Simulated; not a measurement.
ZnCdTe2, ordered on the zincblende lattice (R3m) with 4 atoms a cell, relaxed with r2SCAN, was run in a plane-wave code under altered settings. All numbers are computed, without spin polarisation but where a row says otherwise.

```yaml
crystal:
  lattice:
    - [2.23565, 1.29075, 7.35675]
    - [-2.23565, 1.29075, 7.35675]
    - [0.00000, -2.58151, 7.35675]
  atoms:
    - { symbol: Zn, position: [0.00048, 0.00048, 0.00048] }
    - { symbol: Cd, position: [0.49844, 0.49844, 0.49844] }
    - { symbol: Te, position: [0.37043, 0.37043, 0.37043] }
    - { symbol: Te, position: [0.88065, 0.88065, 0.88065] }
```

The base run's other keys:
```yaml
kpoints:
  mp_grid: { grid: [4, 4, 4] }
hamiltonian:
  xc: r2scan
scf:
  occupations: { method: fixed }
  n_extra_bands: 5
```

It takes 8 iterations with 3273 plane waves at 500 eV and 13 k points, and leaves a mean stress of +0.11 GPa. The gap over this mesh is 1.216 eV. It ran on 4 threads of Arm Neoverse N1 (shared host).

Outcomes, with energy and stress as changes against the base:
```csv
setting,outcome,ΔF (meV/atom),Δ mean stress (GPa),gap on the mesh (eV),iterations,wall time
scf.n_extra_bands: 0,converged,0.0,0.00,1.216,8,7.1 s
basis.ecutwfc: 250,"converged, warned",+1148,+0.23,1.216,8,3.3 s
scf.mixing.ndim: 30,converged,0.0,0.00,1.215,7,7.2 s
hamiltonian.dispersion: d4,converged,-123,-0.58,1.216,8,7.5 s
scf.convergence.dr2_threshold: 0.0001,"converged, warned",0.0,0.0,1.215,6,7 s
basis.ecutwfc: 750,converged,-1.3,0.00,1.215,8,12 s
scf.n_extra_bands: 1,converged,0.0,0.00,1.216,8,7.1 s
scf.occupations: tetrahedron,"converged, warned",0.0,–,1.216,8,7.5 s
scf.occupations: fermi_dirac 0.05,converged,0.0,0.00,1.216,8,7.5 s
hamiltonian.dispersion: d3bj,"converged, warned",-162,-0.82,1.216,8,7.5 s
scf.mixing.preconditioner: kerker,converged,0.0,0.00,1.215,9,7.9 s
basis.ecutwfc: 300,"converged, warned",+92,+0.11,1.214,8,4.4 s
scf.max_iter: 2,not converged,–,–,–,2,4.4 s
```
A dash marks a value that wasn't obtained or can't be compared. Stress is positive in compression. The base took 7.4 s.

- basis.ecutwfc: 250. 1117 plane waves in place of 3273. The free energy moves by +1148 meV an atom, the mean stress by +0.23 GPa and the gap on the mesh by 0.000 eV (to 1.216). The basis is too small: these are errors of the cutoff. Warned: cutoff below recommended.
- hamiltonian.dispersion: d4. The free energy moves by -123 meV an atom, the mean stress by -0.58 GPa and the gap on the mesh by 0.000 eV (to 1.216). D4, pair terms with charge-dependent coefficients and a three-body term, adds to energy, forces and stress after the SCF and leaves the bands alone.
- scf.convergence.dr2_threshold: 0.0001. It converges in 6 iterations against the base's 8. Even so loose a threshold leaves the results unchanged here, which can't be counted on. Warned: force scf threshold loose, stress scf threshold loose.
- scf.occupations: tetrahedron. Warned: band table not solved further, tetrahedron derivatives may miss energy slope.
- hamiltonian.dispersion: d3bj. The free energy moves by -162 meV an atom, the mean stress by -0.82 GPa and the gap on the mesh by 0.000 eV (to 1.216). A pairwise correction adds to energy, forces and stress after the SCF and leaves the bands alone. Warned: dispersion damping borrowed.
- basis.ecutwfc: 300. 1497 plane waves in place of 3273. The free energy moves by +92 meV an atom, the mean stress by +0.11 GPa and the gap on the mesh by -0.002 eV (to 1.214). The basis is too small: these are errors of the cutoff. Warned: cutoff below recommended.
- scf.max_iter: 2. The run did not converge. It stopped after 2 iterations; the base needs 8. Nothing that it printed is a property of the solid. Error: did not converge after 2 iterations: onsite_residual = 8.55e-3 (threshold 1.00e-7), under the density mixer `msr1`, which `scf.mixing.algorithm: auto` chose by the deck's other keys (type `scf.mixing.algorithm: msr1` to keep it) […]

Within 1 meV an atom, 0.1 GPa and 0.005 eV of the base stay: scf.n_extra_bands: 0; scf.mixing.ndim: 30; scf.convergence.dr2_threshold: 0.0001; scf.n_extra_bands: 1; scf.occupations: tetrahedron; scf.occupations: fermi_dirac 0.05; scf.mixing.preconditioner: kerker.

No spin-orbit coupling is included; it can move band edges with weight on the heavy atoms by tenths of an eV.
